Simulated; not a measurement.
All numbers below come from DFT PBE, scalar-relativistic, plane waves, PAW. Settings: cutoff 420 eV, Γ-centred meshes spaced at most about 0.3 Å⁻¹, and about 0.25 Å⁻¹ or finer for metals (2π included), Gaussian smearing. No spin polarisation.

Formation energies are uncorrected and refer to the elements' standard structures at the same level.

Temperature and zero-point effects are left out. Only the structures computed here compete, so a lower one can exist. Spin–orbit coupling, which can matter for Pb, is left out. Kohn–Sham gaps at this level usually fall short of measured ones. The missing spin–orbit coupling can work the other way here. The reference form of S is held partly by dispersion forces, which this level lacks.

A search for PbS gave 10 distinct relaxed structures, 4 of them from databases. Coordination counts S atoms around Pb (those within 1.25 times the shortest such distance or 1.15 times the sum of covalent radii; the shortest distance is added where it is long for a bond).

**Question.** Which structure of PbS came out lowest?

**Answer.** The one with the rock salt type, space group Fm-3m (No. 225), reached from: a measured cell (COD). It has a = 6.010 Å, 27.1 Å³/atom, a gap of 0.49 eV on the mesh. Pb is surrounded by 6 S at 3.00 Å; around S lie 6 Pb at 3.00 Å. Its energy over the elements is −0.550 eV/atom. It is a structure that the Crystallography Open Database (COD) lists.

```yaml
crystal:
  lattice:
    - [0.00000, 3.00495, 3.00495]
    - [3.00495, 0.00000, 3.00495]
    - [3.00495, 3.00495, 0.00000]
  atoms:
    - { symbol: Pb, position: [0.00000, 0.00000, 0.00000] }
    - { symbol: S, position: [0.50000, 0.50000, 0.50000] }
```

**Question.** How much higher is the P-6m2 structure with 27.4 Å³/atom and coordination Pb 6 from 3.0 Å (reached from: AgAu type (P-6m2))?

**Answer.** 123 meV/atom. It has the tungsten carbide type. It has no gap on its mesh.

**Question.** How much higher is the P6_3/mmc structure with 33.0 Å³/atom and coordination Pb 5 (reached from: 5-connected net, two elements alternating)?

**Answer.** 75 meV/atom. Its gap on the mesh is 1.45 eV.

Some candidate types were left out of the draw beforehand, so a known form may be missing.
